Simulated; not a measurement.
**AlGaN2: the band gap up the ladder of functionals**

One table from this session's results is given with a row withheld; the runs are named, their logs left out.

Program: an electronic-structure code. PAW datasets, plane waves. No spin polarisation. The prototype was imposed, so other structures may be more stable.

## The cell

The cell was relaxed beforehand with r2SCAN.

It is trigonal, R-3m (No. 166); conventional cell a = 2.921 Å, c = 14.312 Å, 8.81 Å³ an atom. Around Al lie 6 N at 2.04 Å; around Ga lie 6 N at 2.09 Å; around N lie 3 Al at 2.04 Å and 3 Ga at 2.09 Å.

Structure file:

```xyz
4
Lattice="1.4603 0.8431 4.7707 -1.4603 0.8431 4.7707 0.0000 -1.6862 4.7707" Properties=species:S:1:pos:R:3 pbc="T T T"
Al    1.4603    0.8431    4.7707
Ga    0.0000    0.0000    7.1560
N     0.0000    0.0000    3.6267
N     0.0000    0.0000   10.6854
```

Set-up of the first run:

The input, input.yaml:

```yaml
crystal:
  lattice:
    - [1.4602772615, 0.8430914701, 4.7706944672]
    - [-1.4602772615, 0.8430914701, 4.7706944672]
    - [0.0, -1.6861829401, 4.7706944673]
  atoms:
    - { symbol: Al, position: [1.0, 0.0, 0.0] }
    - { symbol: Ga, position: [0.5, 0.5, 0.5] }
    - { symbol: "N", position: [0.2534012768, 0.2534012768, 0.2534012768] }
    - { symbol: "N", position: [0.7465987232, 0.7465987232, 0.7465987232] }
kpoints:
  mp_grid: { grid: [10, 10, 10] }
  band_path:
    path:
      - [[0.0, 0.0, 0.0], [0.5, 0.5, 0.5], [0.812512652615, 0.187487347385, 0.5]]
      - [[0.5, -0.187487347385, 0.187487347385], [0.5, 1.197246051754e-16, 1.78766031247e-16], [0.0, 0.0, 0.0], [0.3437436736925, -0.3437436736925, 6.177028519383e-18]]
      - [[0.6562563263075, 1.95174127228e-17, 0.3437436736925], [0.5, -2.792837100755e-17, 0.5], [0.0, 0.0, 0.0]]
    npoints: 10
hamiltonian:
  xc: pbe
scf:
  occupations: { method: fermi_dirac, width: 0.02 }
  n_extra_bands: 5
output:
  forces: true
  stress: true
  eigenvalues: true
```

On the command line:

```bash
> dft run input.yaml --threads 2 --pin off --max-ram 2211MiB --backend cpu --events-out ev --progress --plain --runs-dir out
```

Steps of the session up to this table: Band structure with PBE; Single point with r2SCAN; HSE06 at the same geometry; Single point with PBE+SOC; One-shot GW from PBE; Single point with PBE0.

One table of the session follows, with a row left open; its other results are not shown here.

| level | gap (eV) |
| --- | --- |
| PBE | 2.42 |
| r2SCAN | 3.06 |
| HSE06 | ? |
| PBE+SOC | 2.42 |
| G0W0@PBE (105 empty bands) | 3.63 |
| PBE0 | 4.50 |

**Question.** Estimate the row for HSE06.

The run gave: gap (eV): 3.78. In the column «gap (eV)» it lies between G0W0@PBE (105 empty bands) (3.63) and PBE0 (4.50).

Meshes: PBE 10×10×10, r2SCAN 10×10×10, HSE06 8×8×8, PBE+SOC 10×10×10, PBE0 8×8×8

The gap runs from 2.42 eV (PBE+SOC) to 4.50 eV (PBE0). PBE reaches 67 % of the G0W0@PBE value, and r2SCAN 85 %. PBE0 lies 0.72 eV above HSE06, which differs from it by screening the long-range exchange. The G0W0 figures hold for the stated bands, cutoff and mesh and aren't extrapolated.

Caveats from the session: Warnings in the runs' records: stress scf threshold loose, stress exchange threshold loose.

Run times: 6 timed runs behind this (inputs of 4 atoms) needed 1.3 s to 1.8 min of wall time each (median 30 s), on 2 threads of AMD EPYC 9R45 (Zen 5). Among them: PBE band structure, 1.3 s; r2SCAN single point, 2.4 s; PBE0 single point, 98 s; HSE06 single point, 1.8 min. This isn't a like-for-like benchmark. The hosts were shared, so the times are rough. The program was a development build.
